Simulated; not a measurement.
# PbO-type SrO

Computed with an electronic-structure code (plane waves, PAW, 420 eV cutoff): PBE, scalar-relativistic, no spin polarisation, 8×8×10 k-mesh, Gaussian smearing of 0.05 eV. The datasets are the program's generated set soft_2.

```yaml
crystal:
  lattice:
    - [4.48637, 0.00000, 0.00000]
    - [0.00000, 4.48637, 0.00000]
    - [0.00000, 0.00000, 3.59663]
  atoms:
    - { symbol: Sr, position: [0.50000, 0.00000, 0.27037] }
    - { symbol: Sr, position: [0.00000, 0.50000, 0.72963] }
    - { symbol: O, position: [0.00000, 0.00000, 0.00000] }
    - { symbol: O, position: [0.50000, 0.50000, 0.00000] }
```

The start was a prototype's sites filled with these elements. The Crystallography Open Database lists the compound in space group Fm-3m (rock salt), so this is a trial structure.

The geometry was relaxed with PBE and stays fixed; the gap of the first row includes a band path, the others are on their meshes. A negative pressure means that the level wants a smaller cell.

```json
{"level": "PBE", "k-mesh": "8×8×10", "gap (eV)": "2.52", "P (GPa)": "0.0", "rough cost (core-min)": "–"}
```

Question: And under PBE with spin–orbit coupling (8×8×10): gap, pressure?

Answer: Gap 2.53 eV, pressure 0.0 GPa; cost of the order of 70 core-seconds.

Question: Give the gap and the pressure for HSE06 (4×4×6).

Answer: Gap 3.87 eV, pressure -2.0 GPa; cost roughly 40 core-seconds.

Question: And under PBEsol (8×8×10): gap, pressure?

Answer: Gap 2.41 eV, pressure -3.4 GPa; cost roughly 9 core-seconds.

Question: What do the gap and the pressure become under LDA (8×8×10)?

Answer: Gap 2.33 eV, pressure -6.3 GPa; cost about 8 core-seconds.

Question: What do the gap and the pressure become under r²SCAN (8×8×10, 500 eV)?

Answer: Gap 3.13 eV, pressure -1.8 GPa; cost of the order of 26 core-seconds.

**Reading the ladder.**

To first order a pressure P at this geometry moves the equilibrium volume by ΔV/V ≈ P/B0, with B0 = 21 GPa from PBE's equation of state: r²SCAN −1.77/21.0 = −8.4 %, about 16.6 Å³/atom; HSE06 −1.99/21.0 = −9.5 %, about 16.4 Å³/atom (from 18.10). These are estimates, not relaxations, and those over 6 % overshoot where the cell shrinks, since it stiffens.

The pressures rise from LDA over PBEsol to PBE. The gradient terms favour an uneven density and so weaken the binding; PBEsol's are smaller than PBE's, and LDA has none.

Spin–orbit coupling leaves the gap on the mesh nearly as it is, so the states at the edges carry little orbital momentum on heavy atoms, or both edges shift alike.

HSE06 widens the gap from 2.53 to 3.87 eV (meshes differ): its quarter of short-range exact exchange removes part of the self-interaction that holds occupied states too high in PBE.

Kohn–Sham gaps of semilocal functionals lie under measured ones, often by a third or more.

The hybrid's mesh is coarser. The hybrid's pressure is less tightly converged. Pressures are a third of the stress tensor's trace; costs are rough, on shared cores (Arm Neoverse V1).
